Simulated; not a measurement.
**Structure optimisation: lanthanum, hcp**

Theory: DFT, PBE, plane waves (420 eV) with PAW, scalar-relativistic.

k-point mesh 10×10×5, Fermi-Dirac smearing 0.05 eV, starting moments 1.00 ×2 μB. Cell and atoms relax.

Starting structure:

```yaml
crystal:
  lattice:
    - [3.7542362609, 0.0, 0.0]
    - [-1.8771181304, 3.2512639737, 0.0]
    - [0.0, 0.0, 6.130667814]
  atoms:
    - { symbol: La, position: [0.3333333333, 0.6666666667, 0.25], spin: 1.0 }
    - { symbol: La, position: [0.6666666667, 0.3333333333, 0.75], spin: 1.0 }
hamiltonian:
  xc: pbe
  pseudopotentials:
    kind: paw
    paw:
      La: "pseudopotentials/La.paw"
basis:
  ecutwfc: 420
  fft_grid_basis: typed
kpoints:
  mp_grid: { grid: [10, 10, 5], shift: [0, 0, 0] }
magnetization:
  spin_polarized: true
scf:
  occupations: { method: fermi_dirac, width: 0.05 }
relax:
  max_steps: 60
  f_tol: 0.01
  cell: {}
```

**Question.** The pressure at the start is 0.2 GPa. By how much does the volume change?

**Answer.** From 37.42 to 37.70 Å³ per atom, 0.8 %. The final cell has a = 3.779 Å, c = 6.096 Å (c/a = 1.613).

**Question.** How much energy does the relaxation gain?

**Answer.** 0.4 meV per atom.

Path of the relaxation (the plane waves are chosen anew near the end, which can shift the energy a little):

```tsv
step	E − E(final) (meV/atom)	V (Å³/atom)	P (GPa)	max force (eV/Å)
0	0.42	37.416	0.16	0.000
1	0.18	37.571	0.06	0.000
2	0.01	37.698	0.00	0.000
3	0.00	37.698	0.00	0.000
```

**Question.** Which magnetic state does it end in?

**Answer.** non-magnetic.

Timing: a run of the PBE relaxation behind this (2 atoms in its input) needed 16 s of wall time on 2 threads of Arm Neoverse V2, with a peak memory of 0.45 GiB. The command was `dft run input.yaml --threads 2 --pin off --max-ram 6144MiB --backend cpu --events-out ev --progress --plain --runs-dir out`. The host was shared, so the time is rough. The program was a development build.
